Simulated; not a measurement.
**What DFT gives for Co₂Sn**

```
CELL_PARAMETERS angstrom
0.05505 3.82397 3.79967
3.56779 0.18059 3.67412
3.64187 3.77251 0.10651
ATOMIC_POSITIONS crystal
Sn 0.02909 0.96512 0.02824
Sn 0.22456 0.24050 0.28133
Co 0.63019 0.61477 0.64158
Co 0.12319 0.63325 0.62733
Co 0.64745 0.63016 0.11450
Co 0.62654 0.13982 0.62271
```

Single point with PBE, spin-orbit coupling. Cutoff 420 eV, PAW datasets, 4×5×4 (shifted by 0, 0.5, 0 steps) k mesh, fermi-dirac filling (width 0.1 eV).

Magnetic state (reached from a saved solution, and it need not be the lowest): Co3 along (0.58, 0.73, 0.36), Co4 along (0.58, 0.73, 0.35), Co5 along (0.58, 0.73, 0.35), Co6 along (0.58, 0.73, 0.35).

Formation energy: 0.30 eV an atom against the elements' usual phases (free molecules for gases, crystals otherwise, with no correction for O₂ or N₂), so at this geometry it isn't bound against them. Relaxing would lower it.
Stress: The pressure is -10.0 GPa (compression positive), so with the atoms held at these fractions the cell would first shrink. The principal stresses -12.9, -11.1, -6.1 GPa differ, so its shape would change too.
Charges: Bader charges in e: Co -0.16 to -0.12, Sn +0.27. In the mean Sn gives up most and Co takes most, against the order of Pauling's electronegativities.
Moments: Co3 1.58, Co4 1.59, Co5 1.69, Co6 1.75 μB of spin moment in Bader basins; net size 6.47 μB a cell.
Electronic structure: It is a metal, with about 8.6 states/eV a cell as the mean within 0.25 eV of the Fermi level, mostly Co d (88 %).

Origin: a cell with some sites substituted, so it need not be a known compound. Caveats: the k mesh is coarse if the cell is a metal; atoms or cell far from equilibrium; the SCF threshold is loose for a stress.

The run behind this (6 atoms in its input) took 8.3 min (wall time) on 2 threads (processor not recorded). The program was a development build.
